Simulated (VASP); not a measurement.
A run of VASP 6.6.1:

INCAR

```
SYSTEM = Ga3Sb
  ALGO = Fast
  EDIFF = 1E-4
  EDIFFG = -0.08
  ENCUT = 520
  GGA = PE
  IBRION = 2
  ISIF = 3
  ISMEAR = 0
  LASPH = .TRUE.
  LCHARG = .FALSE.
  LREAL = .FALSE.
  LWAVE = .FALSE.
  NELM = 60
  NSW = 24
  PREC = Normal
  SIGMA = 0.15
```

File KPOINTS:

```
k-points
0
G
  5 5 5
  0 0 0
```

File POSCAR:

```
Ga3Sb
1.0
    0.0000000000      3.4425000000      3.4425000000
    3.4425000000      0.0000000000      3.4425000000
    3.4425000000      3.4425000000      0.0000000000
Ga Sb
3 1
Direct
    0.5000000000      0.5000000000      0.5000000000
    0.7500000000      0.7500000000      0.7500000000
    0.2500000000      0.2500000000      0.2500000000
    0.0000000000      0.0000000000      0.0000000000
```

Potentials or basis: VASP PAW PBE potentials, release 64 (Ga_d, Sb).

Command:

```sh
$ cat potpaw_PBE.64/Ga_d/POTCAR potpaw_PBE.64/Sb/POTCAR > POTCAR
$ mpirun -np 1 vasp_std > vasp.out
```

Hardware: 1 thread of Intel(R) Xeon(R) 6975P-C (Granite Rapids), with other jobs on the host.

Task: Estimate the wall time of this run.

Result: Run time: 22 s on 1 thread of Intel(R) Xeon(R) 6975P-C (Granite Rapids), with other jobs on the host, peak memory 0.16 GiB. Counts: scf iterations 29, k points 10, ion steps 4.
